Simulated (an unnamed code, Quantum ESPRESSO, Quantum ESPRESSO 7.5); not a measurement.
# Charging 1T-SrCl2, 1 layer

Wanted: the capacitance of 1T-SrCl2, 1 layer by the effective screening medium.

Main program and level: Quantum ESPRESSO 7.5; plane-wave DFT, PBE, GBRV ultrasoft pseudopotentials (geometry by the unnamed code with PAW datasets; geometry under PBE).

**1. The starting structure**

The cell holds 3 atoms: 2 Cl and 1 Sr. Its edges and angles: a = 4.008 Å, b = 4.008 Å, c = 19.471 Å, α = 90.0°, β = 90.0°, γ = 120.0°. It derives from SrCl2. Vacuum lies along c.

This sheet is a model structure: its symmetry is held, and its stability is not tested here.

**2. Geometry from the unnamed code**

A relaxation in the unnamed code fixes the structure of this slab for the runs on it.

input.yaml reads:

```yaml
crystal:
  lattice:
    - [4.008065, 0.0, 0.0]
    - [-2.0040325, 3.47108611, 0.0]
    - [0.0, 0.0, 19.4708469102]
  atoms:
    - { symbol: Cl, position: [0.6666666667, 0.3333333333, 0.4108706743] }
    - { symbol: Sr, position: [0.0, 0.0, 0.5] }
    - { symbol: Cl, position: [0.3333333333, 0.6666666667, 0.5891293257] }
kpoints:
  mp_grid: { grid: [12, 12, 1] }
hamiltonian:
  xc: pbe
scf:
  occupations: { method: fermi_dirac, width: 0.05 }
  convergence: { dr2_threshold: 1.0e-08 }
efield:
  axis: 3
  dipole_correction: true
  ramp_position: 0.97
  ramp_width: 0.04
relax:
  f_tol: 0.01
  cell: { fix: [c, alpha, beta] }
output:
  write_potential: true
  write_density: true
  volumetric_format: npy
```

Started as:

```
$ dft run input.yaml --threads 4 --pin off --max-ram 8192MiB --backend cpu --events-out ev --progress --plain --runs-dir out
```

Numbers of over 12 decimals in the logs are rounded to 6 here.

Output:

```text
Warning: relax.cell: scf.convergence.dr2_threshold = 1e-8 eV is looser than the 3e-10 eV advised for a relaxation that steers and ends on the stress (1e-10 eV for each atom of the cell: 3). What an SCF threshold leaves in a stress goes as its square root, and in the free energy as the threshold itself, and one threshold admits the most on a small cell: [figures from the program's tests cut] Set scf.convergence.dr2_threshold to 3e-10 eV or tighter. The threshold is an SCF's pass mark: one that does not reach it within its budget of iterations ends unconverged, or closes short of it on a stop that the run arms, and scf.convergence.dr2_threshold's page says what that costs each kind of run
Engine: dft, aarch64-unknown-linux-gnu
Pseudopotentials: kind: paw
Pseudopotential: Cl, paw, valence charge 7, recommended cutoff 420 eV (normal), Cl.paw
Pseudopotential: Sr, paw, valence charge 10, recommended cutoff 420 eV (normal), Sr.paw
Functional definition: PBE
  parameter kappa = 0.804
  parameter beta = 0.066725
  exchange = pbe_x(kappa = kappa, mu = beta*pi^2/3)
  correlation = pbe_c(beta = beta)
Crystal: 3 atoms, lattice volume = 270.885 Å³
Basis set: ecut = 420 eV, 5333 PW (Γ), exchange–correlation on 54×54×270 points (8 copies of the dense FFT grid, shifted against one another)
Bands: 16, of which v1, the nominal top of the filled ones, is band 12 counted from 1 (11 counted from 0)
Symmetry: 6 space group operations
k-points: 19 of 144 (time reversal used)
Non-local potential: Cl, projectors of the file, l = 0: 2, l = 1: 2, l = 2: 2
Non-local potential: Sr, projectors of the file, l = 0: 3, l = 1: 2, l = 2: 2
PAW form: soft (Blöchl's): semilocal exchange-correlation on the pseudo side does not see the compensation charge
PAW one-centre angular grid: Cl, 110 points (default); XC on 64 Gauss nodes
PAW one-centre angular grid: Sr, 110 points (default); XC on 64 Gauss nodes
Initial density: superposition of atomic densities (neutral atoms: chi_scale 0, normalization atom), corrected by the library's trained network
Initial wavefunctions: pseudopotential atomic-orbital guess
Functional: x = pbe(κ = 0.804, μ = 0.219515), c = pbe(β = 0.066725)
SCF iter   1: F=—  HF=-5710.221229 eV  |F-HF|=—  |Δ(HF+E_count)|=         —  Δρ=5.00e-4  dr2=3.43e-3  ethr=1.77e-3  p=-0.000 e·Å  D=-3.18e-5 V/Å  ΔV_dip=0.00 eV  dr2_dipole=1.80e-8  V_vac-E_F(+/−)=5.50/5.50 eV  ⟨swp⟩=13.7  Hψ=2974  notcnv=0
efield: sawtooth ramp at fractional position 0.9700 (set: `efield.ramp_position`, or a place that a band, a saddle search or an elastic batch's reference lends), width 0.0400; the density the first Hamiltonian is built on has a dipole p = -0.000 e·Å; the dipole correction subtracts the counter field D = -3.18e-5 V/Å, which shifts the + side's vacuum level by +0.00 eV against the − side's; the planar-averaged density in the ramp window peaks in size at 1.3e-6 e/Å³
preconditioner: auto → none  [insulator: Δε(μ)=5.202 eV  Ē_g=13.835 eV  σ=0.050 eV  W_gap=1.00  n_scr=16 (ndim 8)  ℏωp=10.6 eV  f_vac=0.654  D(μ)=0.00/eV (n_scr^D=0)  ε∞_Penn≈1.6]
SCF iter   2: F=—  HF=-5710.223172 eV  |F-HF|=—  |Δ(HF+E_count)|=   1.94e-3  Δρ=4.12e-4  dr2=1.64e-3  ethr=1.43e-5  p=0.000 e·Å  D=4.58e-5 V/Å  ΔV_dip=-0.00 eV  dr2_dipole=3.69e-8  V_vac-E_F(+/−)=5.68/5.68 eV  ⟨swp⟩=2.9  Hψ=809  notcnv=0
SCF iter   3: F=—  HF=-5710.223252 eV  |F-HF|=—  |Δ(HF+E_count)|=   8.02e-5  Δρ=1.85e-4  dr2=2.11e-4  ethr=6.85e-6  p=-0.000 e·Å  D=-4.13e-5 V/Å  ΔV_dip=0.00 eV  dr2_dipole=1.25e-8  V_vac-E_F(+/−)=5.69/5.68 eV  ⟨swp⟩=2.0  Hψ=444  notcnv=0
SCF iter   4: F=—  HF=-5710.223636 eV  |F-HF|=—  |Δ(HF+E_count)|=   3.84e-4  Δρ=6.07e-5  dr2=3.92e-5  ethr=8.77e-7  p=0.000 e·Å  D=1.37e-5 V/Å  ΔV_dip=-0.00 eV  dr2_dipole=2.54e-9  V_vac-E_F(+/−)=5.72/5.72 eV  ⟨swp⟩=2.1  Hψ=435  notcnv=0
SCF iter   5: F=—  HF=-5710.223813 eV  |F-HF|=—  |Δ(HF+E_count)|=   1.77e-4  Δρ=1.82e-5  dr2=3.61e-6  ethr=1.63e-7  p=-0.000 e·Å  D=-5.36e-5 V/Å  ΔV_dip=0.00 eV  dr2_dipole=2.93e-8  V_vac-E_F(+/−)=5.74/5.74 eV  ⟨swp⟩=2.0  Hψ=435  notcnv=0
SCF iter   6: F=—  HF=-5710.223890 eV  |F-HF|=—  |Δ(HF+E_count)|=   7.71e-5  Δρ=7.49e-6  dr2=4.51e-7  ethr=1.50e-8  p=0.000 e·Å  D=9.69e-5 V/Å  ΔV_dip=-0.00 eV  dr2_dipole=9.81e-8  V_vac-E_F(+/−)=5.75/5.75 eV  ⟨swp⟩=2.1  Hψ=448  notcnv=0
SCF iter   7: F=—  HF=-5710.223890 eV  |F-HF|=—  |Δ(HF+E_count)|=   2.13e-8  Δρ=2.97e-6  dr2=5.66e-8  ethr=1.88e-9  p=-0.000 e·Å  D=-1.72e-5 V/Å  ΔV_dip=0.00 eV  dr2_dipole=3.45e-9  V_vac-E_F(+/−)=5.75/5.75 eV  ⟨swp⟩=2.4  Hψ=468  notcnv=0
SCF iter   8: F=-5710.223890 eV  HF=-5710.223890 eV  |F-HF|=9.96e-10  |Δ(HF+E_count)|=   4.79e-9  Δρ=8.38e-7  dr2=2.73e-9  ethr=4.17e-11  p=-0.000 e·Å  D=-1.72e-6 V/Å  ΔV_dip=0.00 eV  dr2_dipole=3.81e-11  V_vac-E_F(+/−)=5.75/5.75 eV  ⟨swp⟩=10.3  Hψ=2304  notcnv=0
SCF 1 converged in 8 iterations: F = -5710.223890 eV  dr2 = 2.73e-9
  greatest PAW one-centre occupation: 0.987 electrons in one spin orbital (limit 2), on the Sr atom at site 1 (counted from 0), in its partial waves of l = 0
relax step   1: F+E_penalty+E_count = -5710.22389003 eV  Δ(F+E_penalty+E_count) = +0.000e0 eV  max|allowed force component| = 4.526e-1 eV/Å  Δτ_max = 0.0000 Å  P = +0.543 GPa  Ω = 270.885 Å³  fix = [c, alpha, beta]  reactions: c -0.929 GPa  (8 SCF iters, accepted)
Crystal: 3 atoms, lattice volume = 292.179 Å³
Basis set: ecut = 420 eV, 5675 PW (Γ), exchange–correlation on 54×54×270 points (8 copies of the dense FFT grid, shifted against one another)
Initial density: handed on by an earlier stage of this run
Initial wavefunctions: those handed on with the density
iter 1 solved again at ethr=4.95e-4 eV; its pass at ethr=3.10e-3 eV (dr2=1.19e-1 eV) is discarded
SCF iter   1: F=—  HF=-5710.485308 eV  |F-HF|=—  |Δ(HF+E_count)|=         —  Δρ=3.73e-3  dr2=1.19e-1  ethr=4.95e-4  p=-0.000 e·Å  D=-1.73e-6 V/Å  ΔV_dip=0.00 eV  dr2_dipole=7.78e-11  V_vac-E_F(+/−)=5.47/5.47 eV  ⟨swp⟩=1.3  Hψ=2752  notcnv=0
efield: sawtooth ramp at fractional position 0.9700 (set: `efield.ramp_position`, or a place that a band, a saddle search or an elastic batch's reference lends), width 0.0400; the density the first Hamiltonian is built on has a dipole p = -0.000 e·Å; the dipole correction subtracts the counter field D = -1.73e-6 V/Å, which shifts the + side's vacuum level by +0.00 eV against the − side's; the planar-averaged density in the ramp window peaks in size at 1.4e-7 e/Å³
[...]
SCF iter   6: F=—  HF=-5710.555326 eV  |F-HF|=—  |Δ(HF+E_count)|=   6.53e-5  Δρ=3.09e-6  dr2=1.66e-8  ethr=3.32e-9  p=0.000 e·Å  D=2.18e-7 V/Å  ΔV_dip=-0.00 eV  dr2_dipole=6.87e-14  V_vac-E_F(+/−)=5.00/5.00 eV  ⟨swp⟩=2.0  Hψ=428  notcnv=0
SCF iter   7: F=-5710.555326 eV  HF=-5710.555326 eV  |F-HF|=7.37e-11  |Δ(HF+E_count)|=   4.02e-8  Δρ=5.60e-7  dr2=8.55e-10  ethr=4.17e-11  p=0.000 e·Å  D=4.63e-7 V/Å  ΔV_dip=-0.00 eV  dr2_dipole=2.18e-13  V_vac-E_F(+/−)=5.00/5.00 eV  ⟨swp⟩=9.9  Hψ=2212  notcnv=0
SCF 3 converged in 7 iterations: F = -5710.555326 eV  dr2 = 8.55e-10
relax step   3: F+E_penalty+E_count = -5710.55532639 eV  Δ(F+E_penalty+E_count) = -1.024e-1 eV  max|allowed force component| = 1.215e-1 eV/Å  Δτ_max = 0.1069 Å  P = +0.424 GPa  Ω = 315.932 Å³  energy of the carried Pulay correction = -1.794e-4 eV  fix = [c, alpha, beta]  reactions: c +0.175 GPa  (7 SCF iters, accepted)
[...]
relax step   4: F+E_penalty+E_count = -5710.56893232 eV  Δ(F+E_penalty+E_count) = -1.361e-2 eV  max|allowed force component| = 7.574e-2 eV/Å  Δτ_max = 0.0559 Å  P = -0.252 GPa  Ω = 345.864 Å³  energy of the carried Pulay correction = -2.842e-4 eV  fix = [c, alpha, beta]  reactions: c -0.100 GPa  (7 SCF iters, accepted)
[...]
relax step   5: F+E_penalty+E_count = -5710.58022311 eV  Δ(F+E_penalty+E_count) = -1.129e-2 eV  max|allowed force component| = 9.264e-3 eV/Å  Δτ_max = 0.0220 Å  P = -0.020 GPa  Ω = 334.137 Å³  energy of the carried Pulay correction = -2.444e-4 eV  fix = [c, alpha, beta]  reactions: c -0.015 GPa  (6 SCF iters, accepted)
Basis set: ecut = 420 eV, 6515 PW (Γ), exchange–correlation on 60×60×270 points (8 copies of the dense FFT grid, shifted against one another)
Initial wavefunctions: pseudopotential atomic-orbital guess (no wavefunctions were taken with the density)
iter 1 solved again at ethr=1.99e-6 eV; its pass at ethr=3.10e-3 eV (dr2=4.77e-4 eV) is discarded
SCF iter   1: F=—  HF=-5710.581241 eV  |F-HF|=—  |Δ(HF+E_count)|=         —  Δρ=1.14e-4  dr2=5.01e-6  ethr=1.99e-6  p=0.000 e·Å  D=6.27e-5 V/Å  ΔV_dip=-0.00 eV  dr2_dipole=1.00e-9  V_vac-E_F(+/−)=4.99/4.99 eV  ⟨swp⟩=3.6  Hψ=3784  notcnv=0
efield: sawtooth ramp at fractional position 0.9700 (set: `efield.ramp_position`, or a place that a band, a saddle search or an elastic batch's reference lends), width 0.0400; the density the first Hamiltonian is built on has a dipole p = 0.000 e·Å; the dipole correction subtracts the counter field D = 6.27e-5 V/Å, which shifts the + side's vacuum level by -0.00 eV against the − side's; the planar-averaged density in the ramp window peaks in size at 1.7e-7 e/Å³
preconditioner: auto → Resta (q_TF=auto, 1.759 Å⁻¹)  ε∞=1.5  [insulator: Δε(μ)=5.765 eV  Ē_g=13.765 eV  σ=0.050 eV  W_gap=1.00  n_scr=40 (ndim 8)  ℏωp=9.5 eV  f_vac=0.691  D(μ)=0.00/eV (n_scr^D=0)  ε∞_Penn≈1.5  vacuum switching on, ρ_ref=1.4e-2 e/Å³]
SCF iter   2: F=—  HF=-5710.581731 eV  |F-HF|=—  |Δ(HF+E_count)|=   4.89e-4  Δρ=5.83e-5  dr2=1.26e-6  ethr=2.09e-8  p=0.000 e·Å  D=5.09e-5 V/Å  ΔV_dip=-0.00 eV  dr2_dipole=7.81e-11  V_vac-E_F(+/−)=4.99/4.99 eV  ⟨swp⟩=2.3  Hψ=534  notcnv=0
SCF iter   3: F=—  HF=-5710.581881 eV  |F-HF|=—  |Δ(HF+E_count)|=   1.50e-4  Δρ=3.19e-6  dr2=5.44e-8  ethr=5.24e-9  p=0.000 e·Å  D=6.58e-5 V/Å  ΔV_dip=-0.00 eV  dr2_dipole=1.63e-9  V_vac-E_F(+/−)=4.98/4.99 eV  ⟨swp⟩=2.0  Hψ=459  notcnv=0
SCF iter   4: F=-5710.581881 eV  HF=-5710.581881 eV  |F-HF|=6.53e-9  |Δ(HF+E_count)|=   2.03e-7  Δρ=1.04e-6  dr2=1.09e-9  ethr=4.17e-11  p=0.000 e·Å  D=5.15e-5 V/Å  ΔV_dip=-0.00 eV  dr2_dipole=5.75e-11  V_vac-E_F(+/−)=4.99/4.99 eV  ⟨swp⟩=16.2  Hψ=2823  notcnv=0
SCF 6 converged in 4 iterations: F = -5710.581881 eV  dr2 = 1.09e-9
relax step   6: F+E_penalty+E_count = -5710.58188079 eV  Δ(F+E_penalty+E_count) = -1.658e-3 eV  max|allowed force component| = 9.446e-3 eV/Å  Δτ_max = 0.0000 Å  P = -0.012 GPa  Ω = 334.137 Å³  fix = [c, alpha, beta]  reactions: c -0.012 GPa  stress off target by 1.21e-2 GPa on what of the cell is left free  SCF on the basis re-selected at this cell (its energy is not comparable with the rows above)  (4 SCF iters)
basis re-selected at this cell: Δ(F+E_penalty+E_count) = -1.658e-3 eV, ΔP = +0.008 GPa vs the last step (what re-selecting the basis moved, of the pressure what is left beyond the Pulay correction that the steps carried, after the strain that the cell walked since its last selection, with what the two solves' SCF thresholds leave and, on support functions, any second-order correction that the steps lacked; it is no measure of the basis error at this ecutwfc). The dense FFT grid was sized anew with the basis: this SCF ran on 30×30×135 points, the steps before it on 27×27×135, so part of this shift can come from that change (see relax.cell in the input reference). [rest of the remark cut]
WARN: The output density's exchange-correlation potential varies sharply where the density is thin. Do not read a vacuum level from v_tot or v_xc, or from such a field of the output density. On a cell that repeats whose density bears no net charge and no dipole along the vacuum's axis use v_es (v_loc + v_h of the components); under efield.dipole_correction with no amplitude use v_es + v_field, which holds any externa [...]
SCF converged after 4 iterations
Free energy (F): -5710.581881 eV
Harris-Foulkes:  -5710.581881 eV  (|F-HF|=6.53e-9)
Internal energy: -5710.581881 eV  (E = F + TS)
E sigma→0 (E₀):  -5710.581881 eV
Fermi energy:    -2.292032 eV
Dipole field:    D = 0.000059 V/Å  (p = 0.000110 e·Å, saw-weighted, corrected)
Work function:   Φ+ = 4.9850 eV   Φ− = 4.9861 eV
Levels:          The Fermi level and band energies are counted from a zero that moves with the ramp; work functions are not
--- Per-component energies (eV) ---
  E_band       = -334.195803
  E_kinetic    = 567.485667
  E_local      = -7307.687705  (includes V_loc(G=0)·N_el)
  E_nonlocal   = 258.860036
  E_hartree    = 3294.359349
  E_xc         = -388.395460
  E_vxc        = -407.046244  (∫ρ·V_xc dr)
  E_paw        = -4013.333130  (= ΣΔE_a)
  E_vpaw       = -34.526621  (= ΣTr[D̂ρ^β])
  E_aug_tail   = 0.000179  (compensation charges beyond the density's cutoff)
  E_efield     = 0.000000  (sawtooth field / dipole correction)
  E_vefield    = -0.000278  (∫n·V_field dr)
  E_ewald      = 1878.129183
  E_smearing   = -0.000000  (= −TS)
  E_closure    = -0.000000  (closes the sum)
  Σ components = -5710.581881   (vs F -5710.581881, Δ=0.00e0)
--- Forces (eV/Å), atoms counted from 1 ---
  atom   1  Cl     0.00000000     0.00000000     0.00944331
  atom   2  Sr     0.00000000     0.00000000    -0.00082066
  atom   3  Cl     0.00000000     0.00000000    -0.00863060
  max |Σ_I F_I| component: 7.95e-6 eV/Å
--- Stress (GPa, compression-positive) ---
       -0.012056       0.000000       0.000000
       -0.000000      -0.012056      -0.000000
        0.000000      -0.000000      -0.012128
  P = ⅓ Tr σ = -0.0121 GPa (-0.121 kbar)
--- Band table (eV; the first three rows and the last of 19) ---
  k-point 0: bands = [... 8 lower, -6.2338, -5.4339, -5.4339, -5.3555, 0.5018, 1.6405, 1.6405, 1.8402]
  k-point 1: bands = [... 8 lower, -6.2181, -5.5001, -5.4551, -5.3293, 0.6406, 1.5419, 1.7193, 1.8724]
  k-point 2: bands = [... 8 lower, -6.1745, -5.6486, -5.5127, -5.2814, 0.9713, 1.4336, 1.9388, 1.9429]
  k-point 18: bands = [... 8 lower, -6.2409, -5.6552, -5.6049, -5.6045, 1.7120, 1.9792, 1.9798, 3.5619]
--- Relaxed structure (5 steps of the walk, 5 accepted, 1 SCFs on fresh bases) ---
  F+E_penalty+E_count = -5710.58188079 eV   max|allowed force component| = 9.446e-3 eV/Å   (the final SCF, on the basis selected at the relaxed cell)
  cell:  # Å, volume = 334.1368 Å³
    - [4.451480, 0, 0]
    - [-2.225740, 3.855094, 0]
    - [0, 0, 19.4708469102]
  atoms:
    - { symbol: Cl, position: [0.666667, 0.333333, 0.428115] }
    - { symbol: Sr, position: [0, 0, 0.500005] }
    - { symbol: Cl, position: [0.333333, 0.666667, 0.571881] }
```

Wall time 13 s (4 threads of Arm Neoverse V2, shared host); peak memory 0.55 GiB; 48 s of CPU time.

Relaxation path:

```csv
step,energy less that of the first step (eV),largest force component (eV/Å),pressure (GPa),volume (Å³)
1,0.0000,0.4526,0.54,270.89
2,-0.2290,0.0767,0.81,292.18
3,-0.3314,0.1215,0.42,315.93
4,-0.3450,0.0757,-0.25,345.86
5,-0.3563,0.0093,-0.02,334.14
6*,-0.3580,0.0094,-0.01,334.14
```

Relaxation steps marked * repeat the geometry before them on a plane-wave basis chosen anew for their cell, so energy and pressure can jump there.

```csv
cell as run,before,after,change
a (Å),4.008,4.451,+11.1 %
b (Å),4.008,4.451,+11.1 %
```

The atoms that moved most (Å, along periodic axes as changes of fractional coordinates times the final cell, across vacuum about the mean position):

```csv
atom,dx,dy,dz,length
Cl3,0.000,0.000,-0.336,0.336
Cl1,0.000,0.000,0.336,0.336
```

Final coordinates:

```xyz
3
Lattice="4.4515 0.0000 0.0000 -2.2257 3.8551 0.0000 0.0000 0.0000 19.4708" Properties=species:S:1:pos:R:3
Cl    2.2257    1.2850    8.3358
Sr    0.0000    0.0000    9.7355
Cl    0.0000    2.5701   11.1350
```

This step gave:

| Quantity | Value |
| --- | --- |
| free energy | -5710.5819 eV |
| Fermi energy | -2.292 eV |
| gap by band count | 5.765 eV |
| symmetry operations | 6 |
| dipole along the normal | 1.10e-4 e·Å |
| vacuum level at the upper face over a Fermi level inside the gap | 4.985 eV |
| vacuum level at the lower face over a Fermi level inside the gap | 4.986 eV |

[end of part 1 of 4]

[Logs are printed without paths, hosts, clocks, repeated set-up lines and the standing remarks that a program may print on its own settings, such as how far it seeks lower states.]

[Hosts, paths, dates, database ids (printed as entryN), source tags and the programs' standing remarks are cut or masked in the printed files.]

[Maps of the electrostatic potential energy from the unnamed code leave out the sawtooth potential of an applied field or a dipole correction, so their vacuum need not be flat; planar profiles and work functions include it.]
